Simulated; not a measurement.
H interstitial in LaTiO3, calculated

Level of theory: PBE, no spin polarisation, scalar-relativistic; plane waves to 420 eV (PAW set soft_2), k-mesh 4×4×4 shifted by half a step.

The relaxed host crystal (no gap at this level of theory):

```xyz
5
Lattice="3.9535 0.0000 0.0000 0.0000 3.9535 0.0000 0.0000 0.0000 3.9535" Properties=species:S:1:pos:R:3 pbc="T T T"
La    0.0000    0.0000    0.0000
Ti    1.9768    1.9768    1.9768
O     0.0000    1.9768    1.9768
O     1.9768    1.9768    0.0000
O     1.9768    0.0000    1.9768
```

Supercell of 20 atoms, rows of the matrix [[-1,1,1],[1,-1,1],[1,1,-1]] times the cell vectors; H interstitial at (0.000, 0.000, 0.500) in fractions of the cell above. Atoms are relaxed at the host's cell, from a start shaken by 0.05 Å near the defect.

How does the lattice relax around the defect?

Distances from the added H (Å), by shell of the perfect crystal:

```
shell  perfect crystal    relaxed, charge 0
 2 La             1.98  2.11 (2.10 to 2.12)
  4 O             1.98                 2.34
```

| charge | gap of the cell on the mesh (eV) |
| --- | --- |
| 0 | 0.00 |

No formation energy is given, since most atoms moved, so the host may distort by itself.

Relaxed cell at charge 0:

```
LaTiO3 H_i charge 0
1.0
    -3.9535    3.9535    3.9535
     3.9535   -3.9535    3.9535
     3.9535    3.9535   -3.9535
La Ti O H
4 4 12 1
Direct
  0.9432 0.9414 0.0012
  0.4770 0.4753 0.0012
  0.5275 0.0258 0.5012
  0.0274 0.5257 0.5012
  0.5010 0.4993 0.4961
  0.0061 0.0043 0.5062
  0.0061 0.4993 0.0012
  0.5011 0.0043 0.0011
  0.5807 0.2972 0.2828
  0.9594 0.7146 0.2442
  0.0173 0.2972 0.7194
  0.4733 0.7146 0.7581
  0.2241 0.2212 0.4363
  0.7878 0.7871 0.5660
  0.7878 0.2212 0.0000
  0.2241 0.7871 0.0023
  0.7175 0.4721 0.7576
  0.2979 0.0140 0.7190
  0.2980 0.5784 0.2834
  0.7175 0.9593 0.2447
  0.2090 0.2075 0.0013
```

Caveats: most atoms moved far, the host may distort by itself; small supercell, so energies and levels can be off by tenths of an eV; one random start near the defect, so other minima are possible; the host has an open 3d shell and was run without spin or U, while such compounds are often magnetic insulators.

Wall times, where recorded: PBE single point (20 atoms), 2.6 s; PBE cell relaxation (5 atoms), 8.3 s; PBE relaxation (21 atoms), 2.8 min. They ran on 8 threads of Arm Neoverse V2. Launch command: `dft run input.yaml --threads 8 --pin off --max-ram 14336MiB --backend cpu --events-out ev --progress --plain --runs-dir out`. This isn't a like-for-like benchmark. The machines were shared, so the times are rough. The program was a development build.
